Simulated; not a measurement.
**What a trial cell of YBe₃ relaxes into**

Level of theory: DFT PBE, scalar-relativistic, plane waves, PAW. Cutoff 420 eV, Γ-centred k mesh, Gaussian smearing, no spin polarisation in the final step.

The start puts YBe₃ on the A15 structure type (Pm-3n, No. 223), with Y in place of Si, Be in place of Cr, at a guessed volume.

```
Y Be
1.0
     4.68031    0.00000    0.00000
     0.00000    4.68031    0.00000
     0.00000    0.00000    4.68031
Y Be
2 6
Cartesian
  0.0000 0.0000 0.0000
  2.3402 2.3402 2.3402
  0.0000 2.3402 1.1701
  0.0000 2.3402 3.5102
  1.1701 0.0000 2.3402
  3.5102 0.0000 2.3402
  2.3402 3.5102 0.0000
  2.3402 1.1701 0.0000
```

Steps on the 4×4×4 mesh (8 atoms). 4 of 5 steps are shown, and the free energy counts from the last. Trial steps that were taken back and renewals of the plane-wave basis can be among the rows.

```csv
step,ΔF (meV/atom),V (Å³/atom),P (GPa)
1,104.4,12.82,15.27
2,4.2,14.78,2.35
3,0.7,15.21,0.40
5,0.0,15.30,0.05
```

A final relaxation ran on a 8×8×8 mesh. The relaxed crystal, Pm-3n (No. 223):

Space group Pm-3n (No. 223). a = 4.949 Å, b = 4.949 Å, c = 4.949 Å, α = 90.00°, β = 90.00°, γ = 90.00°
```
atom site symmetry x y z
   Y    2a m-3.  0.0000  0.0000  0.0000
  Be    6c     -4m.2  0.0000  0.5000  0.2500
```

```yaml
Volume_per_atom: 15.15 Å³
Density: 3.18 g/cm³
Energy_over_the_elements: 0.69 eV/atom
Gap_on_the_8×8×8_mesh: 0 eV (a metal)
```

Formation energies are uncorrected and refer to the elements' standard structures at the same level.

The final run used a 8×8×8 mesh on its 8-atom cell and 0.10 eV smearing. The k mesh leaves about 4 meV/atom of noise in metals.

A later test with randomly moved atoms lowered the energy by 584 meV/atom on a coarse mesh, so it isn't stable against such moves and is likely a saddle point held by symmetry.

Cost: 6 runs of about 25 core-minutes in all, on Arm Neoverse V2 (shared hosts).